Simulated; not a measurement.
Level of theory: DFT PBE, scalar-relativistic, plane waves, PAW. All cells share a 420 eV cutoff and Γ-centred k meshes spaced about 0.3 Å⁻¹ or finer (0.25 for metals, 2π included). No spin polarisation.

All energies are static (0 K, no zero-point motion).

Two relaxed structures of TeMo₂:

A.

```yaml
crystal:
  lattice:
    - [3.22513, 0.00000, 0.00000]
    - [-1.61257, 2.79305, 0.00000]
    - [0.00000, 0.00000, 6.43826]
  atoms:
    - { symbol: Te, position: [0.00000, 0.00000, 0.50000] }
    - { symbol: Mo, position: [0.66667, 0.33333, 0.86746] }
    - { symbol: Mo, position: [0.33333, 0.66667, 0.13254] }
```

B.

```yaml
crystal:
  lattice:
    - [4.18742, 0.00000, 0.00000]
    - [0.00000, 4.18742, 0.00000]
    - [0.00000, 0.00000, 6.74579]
  atoms:
    - { symbol: Te, position: [0.00000, 0.50000, 0.67231] }
    - { symbol: Te, position: [0.50000, 0.00000, 0.32769] }
    - { symbol: Mo, position: [0.00000, 0.00000, 0.00000] }
    - { symbol: Mo, position: [0.50000, 0.50000, 0.00000] }
    - { symbol: Mo, position: [0.00000, 0.50000, 0.23391] }
    - { symbol: Mo, position: [0.50000, 0.00000, 0.76609] }
```

Question: Which would you expect to be lower, and how large is the difference?

Answer: B is lower, by 129 meV/atom. A has space group P-3m1 (No. 164), 19.3 Å³/atom and no gap on its mesh; B has the Cu2Sb type, space group P4/nmm (No. 129), 19.7 Å³/atom and no gap. Counting Te atoms around Mo (those within 1.25 times the shortest such distance or 1.15 times the sum of covalent radii; a slash parts the counts of unlike sites), A has Mo 3 and B has Mo 4/5. Even the lower one lies +0.28 eV/atom against the reference forms of the elements (uncorrected), so neither is stable at this level. In A, around Te lie 6 Mo at 3.01 Å and 6 Te at 3.23 Å; Mo is surrounded by 3 Mo at 2.53 Å, 3 Te at 3.01 Å and 6 Mo at 3.23 Å. In B, Te has 9 Mo at 2.96–3.04 Å; around Mo on a site of symmetry -4m2 lie 4 Mo at 2.62 Å, 4 Mo at 2.96 Å and 4 Te at 3.04 Å; around Mo on a site of symmetry 4mm lie 4 Mo at 2.62 Å and 5 Te at 2.96–3.03 Å. Both come from trial cells of a structure search, whose lowest cell (Pmn2_1, 19.8 Å³/atom) lies 12 meV/atom below the lower of the two.

These runs have no spin–orbit coupling, which can matter for Te. Trial moments fell under 0.15 μB along the way in P-3m1 and P4/nmm; another start might hold them. With atoms moved at random, B (by 12 meV/atom) fell into a lower structure. A had no clear such test and can be a saddle point. Some types were kept out of the candidates beforehand, so the set may lack a known form.

Wall time of the runs, where recorded: PBE single point (2 runs, 3 to 6 atoms), 7.5 to 29 s each on one thread; PBE cell relaxation (3 runs, 3 to 6 atoms), 34 s to 2.4 min each on 1 to 4 threads; PBE phonon run, 8.6 min on 3 threads. They ran on Arm Neoverse V1. Launch command of the longest: `dft run input.yaml --threads 3 --pin off --max-ram 7680MiB --backend cpu --events-out ev --progress --plain --runs-dir out`. The times give a sense of scale, and aren't a controlled comparison. The hosts were shared, so the times are rough. The program was a development build.
